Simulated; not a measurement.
Computed with DFT PBE, scalar-relativistic, plane waves, PAW. All cells share a 420 eV cutoff and Γ-centred k meshes spaced about 0.3 Å⁻¹ or finer (0.25 for metals, 2π included). Collinear spin in cells that started with moments and kept them past the coarse steps, no spin elsewhere.

These are static total energies at zero pressure. All come from trial cells, and lower structures may exist.

Question: Order these relaxed structures of Mn₂VO₃ by energy, lowest first, with the energy over the lowest of them.
A.

```xyz
6
Lattice="2.9431 0.0000 0.0000 0.0000 2.9431 0.0000 0.0000 0.0000 7.8030" Properties=species:S:1:pos:R:3 pbc="T T T"
Mn    0.0000    0.0000    2.4058
Mn    0.0000    0.0000    5.3971
V     1.4715    1.4715    0.0000
O     1.4715    1.4715    2.1196
O     1.4715    1.4715    5.6833
O     0.0000    0.0000    0.0000
```

B.

```xyz
6
Lattice="2.8213 0.0000 0.0000 0.0000 2.8213 0.0000 0.0000 0.0000 7.7901" Properties=species:S:1:pos:R:3 pbc="T T T"
Mn    0.0000    0.0000    7.0445
Mn    1.4106    1.4106    4.2187
V     1.4106    1.4106    2.2860
O     0.0000    0.0000    4.7192
O     0.0000    0.0000    1.8205
O     1.4106    1.4106    7.1766
```

C.

```xyz
6
Lattice="3.8875 0.0000 0.0000 0.0000 3.8875 0.0000 0.0000 0.0000 3.9783" Properties=species:S:1:pos:R:3 pbc="T T T"
Mn    0.0000    1.9437    0.0000
Mn    1.9437    0.0000    0.0000
V     0.0000    0.0000    1.9892
O     1.9437    1.9437    0.0000
O     0.0000    1.9437    1.9892
O     1.9437    0.0000    1.9892
```

Answer: C (0 meV/atom), B (147 meV/atom), A (205 meV/atom). Forms: C P4/mmm, moments up to 2.5 μB; B P4mm, moments up to 3.6 μB; A P4/mmm, moments up to 3.7 μB. Counting O atoms around Mn and V (those within 1.25 times the shortest such distance or 1.15 times the sum of covalent radii; a plus sign parts nearer from farther groups; a slash parts the counts of unlike sites): C has Mn 4, V 4; B has Mn 4/4+1, V 4; A has Mn 4+1, V 6.

In such compounds of Mn and V a zero gap at this level may well be an artefact, since no Hubbard U is applied. Another magnetic order may lie lower. Cells relaxed within their symmetry can be saddle points. Some structure types and database cells were kept out of the candidates from the start, so a known form may be missing.

Time and hardware: 6 of the runs behind this (inputs of 6 atoms; 1 unconverged or failed) lasted 2.6 to 6.5 min of wall time each (median 4.4 min), on one thread of Intel Xeon at 2.7 GHz. Launch command: `dft run input.yaml --threads 1 --pin off --max-ram 2560MiB --backend cpu --events-out ev --progress --plain --runs-dir out`. The hosts were shared, and the program was a development build.
